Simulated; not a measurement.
Zincblende CsBr, relaxed with r2SCAN. The symmetry is F-43m (No. 216, cubic); a = 8.184 Å in the conventional setting, 68.51 Å³ an atom. Cs is surrounded by 4 Br at 3.54 Å; Br is surrounded by 4 Cs at 3.54 Å.

The axes x, y and z are those of this cell:
```
CELL_PARAMETERS angstrom
0.00000 4.09177 4.09177
4.09177 0.00000 4.09177
4.09177 4.09177 0.00000
ATOMIC_POSITIONS crystal
Cs 0.00000 0.00000 0.00000
Br 0.25000 0.25000 0.25000
```

Unstrained: With PBE the valence top lies at W and the conduction bottom at Γ, 3.970 eV higher; the smallest vertical gap, at Γ, is 4.155 eV. With r2SCAN the valence top lies at W and the conduction bottom at Γ, 4.556 eV higher; the smallest vertical gap, at Γ, is 4.739 eV. The HSE06 gap is indirect, 5.030 eV (W to Γ), below the direct gap of 5.222 eV at Γ. Meshes: PBE 6×6×6, r2SCAN 6×6×6, HSE06 4×4×4. Strains are changes of length per length, and xy shears are angles. After each strain the atoms were relaxed again with r2SCAN within the symmetry that the strain leaves, so tilts or polar shifts that break it weren't tested; points keep the names that they have in the unstrained zone. The calculation is spin-unpolarised, and the structure need not be a phase that has been made.

**Question.** Estimate what uniaxial +2.0 % along [111], other directions held does to the gap.

**Answer.** PBE: the gap goes from 3.970 to 3.944 eV (-0.026 eV); the edges move from W → Γ to X → Γ. r2SCAN: the gap goes from 4.556 to 4.538 eV (-0.018 eV); the edges move from W → Γ to X → Γ. HSE06: the gap goes from 5.030 to 5.002 eV (-0.028 eV); the edges move from W → Γ to X → Γ. The r2SCAN energy rises by 1.2 meV an atom.

**Question.** For epitaxial -3.0 % in the plane normal to [111], how far does the free direction move, and what happens to the gap?

**Answer.** The normal strain at zero normal stress is +3.43 %, 1.14 of the in-plane strain with the sign turned. PBE: the gap goes from 3.970 to 3.987 eV (+0.017 eV); the edges move from W → Γ to X → Γ. r2SCAN: the gap goes from 4.556 to 4.564 eV (+0.008 eV); the edges move from W → Γ to X → Γ. HSE06: the gap goes from 5.030 to 5.050 eV (+0.020 eV); the edges move from W → Γ to X → Γ.

**Question.** Apply xy shear, engineering strain (angle) +0.5 %. How far does the gap move, against the unstrained cell?

**Answer.** PBE: the gap goes from 3.970 to 3.970 eV (0.000 eV). r2SCAN: the gap goes from 4.556 to 4.556 eV (0.000 eV). The r2SCAN energy rises by 0.0 meV an atom.

Spin-orbit coupling is left out.

The meshes of the hybrids are coarse, so their gaps aren't converged to the digits shown.

Wall times with 2 atoms in the input: PBE single point (4 runs), 5.8 to 11 s each; r2SCAN single point (4 runs), 17 to 23 s each; HSE06 single point (3 runs), 4.3 to 5.5 min each. They ran on 2 threads (processor not recorded). Launch command: `dft run input.yaml --threads 2 --pin off --max-ram 2211MiB --backend cpu --events-out ev --progress --plain --runs-dir out`. This isn't a like-for-like benchmark. The program was a development build.
